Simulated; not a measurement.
**Levels of theory for BP (4H polytype)**

All numbers come from an electronic-structure code. Simulation only: spin-unpolarised, and no claim that this is the phase found in nature.

Structure: BP, 4H polytype, at its r2SCAN minimum. The symmetry is P6_3mc (No. 186, hexagonal); conventional cell a = 3.199 Å, c = 10.530 Å, 11.66 Å³ an atom. Around B lie 4 P at 1.96 Å; around B lie 4 P at 1.96–1.99 Å; around P lie 4 B at 1.96 Å; around P lie 4 B at 1.96–1.99 Å.

```xyz
8
Lattice="3.1985 0.0000 0.0000 -1.5993 2.7700 0.0000 0.0000 0.0000 10.5302" Properties=species:S:1:pos:R:3 pbc="T T T"
B     0.0000    0.0000    0.0082
B     0.0000    1.8467    2.6255
B     0.0000    0.0000    5.2733
B     1.5993    0.9233    7.8906
P     0.0000    0.0000    1.9682
P     0.0000    1.8467    4.6120
P     0.0000    0.0000    7.2333
P     1.5993    0.9233    9.8771
```

Relaxed lattice by functional, symmetry kept:

| functional | k mesh | a (Å) | c (Å) | volume (Å³/atom) |
| --- | --- | --- | --- | --- |
| PBE | 12×12×2 | 3.207 | 10.554 | 11.75 |
| r2SCAN | 12×12×2 | 3.199 | 10.530 | 11.66 |

On this one geometry the levels give:
```
 level   k mesh  gap (eV)      kind  edges  least direct gap (eV)
   PBE  12×12×4      1.34  indirect  Γ → M                   3.10
r2SCAN  12×12×4      1.52  indirect  Γ → M                   3.28
 HSE06    6×6×2      2.06  indirect  Γ → M                   4.01
  PBE0    6×6×2      2.76  indirect  Γ → M                   4.70
```
PBE: smearing of 0.02 eV; the others have fixed occupations.
Wave cutoffs: 420 eV, 500 eV (r2SCAN).

HSE06 gives an indirect gap of 2.06 eV, from Γ to M; the least direct gap is 4.01 eV at Γ. With r2SCAN, at Γ the top three valence levels group as 2+1 from the top, spread over 209 meV.

r2SCAN covers 25 % of the step from PBE to HSE06. All these functionals give a gap of the same kind, indirect.

r2SCAN (ground state on 9×9×2): The clamped-ion dielectric constant comes out as 8.68 along x and y, 9.09 along z. Born charges, averaged over directions: B -0.47, P +0.44 to +0.51 e. The program notes that the ground state's band table doesn't vouch for all the bands that the response reads.

The meshes of the hybrids are coarse, so their gaps aren't converged to the digits shown.

The splittings at Γ are without spin-orbit coupling, which regroups them where it is of like size or larger.

Timing: 7 timed runs behind this (inputs of 8 atoms) needed 6.5 to 82 s of wall time each (median 31 s), on 2 threads of AMD EPYC 7R13 (Zen 3), plus one NVIDIA H100 GPU for 3 of the runs. Among them: PBE band structure, 6.5 s on 2 threads; r2SCAN single point, 10 s on 2 threads; PBE relaxation, 18 s on 2 threads; r2SCAN relaxation, 31 s on 2 threads; PBE0 single point, 45 s on one NVIDIA H100 GPU, with 2 threads; HSE06 single point, 82 s on one NVIDIA H100 GPU, with 2 threads. The times give a sense of scale, and aren't a controlled comparison. The hosts were shared, and the program was a development build.
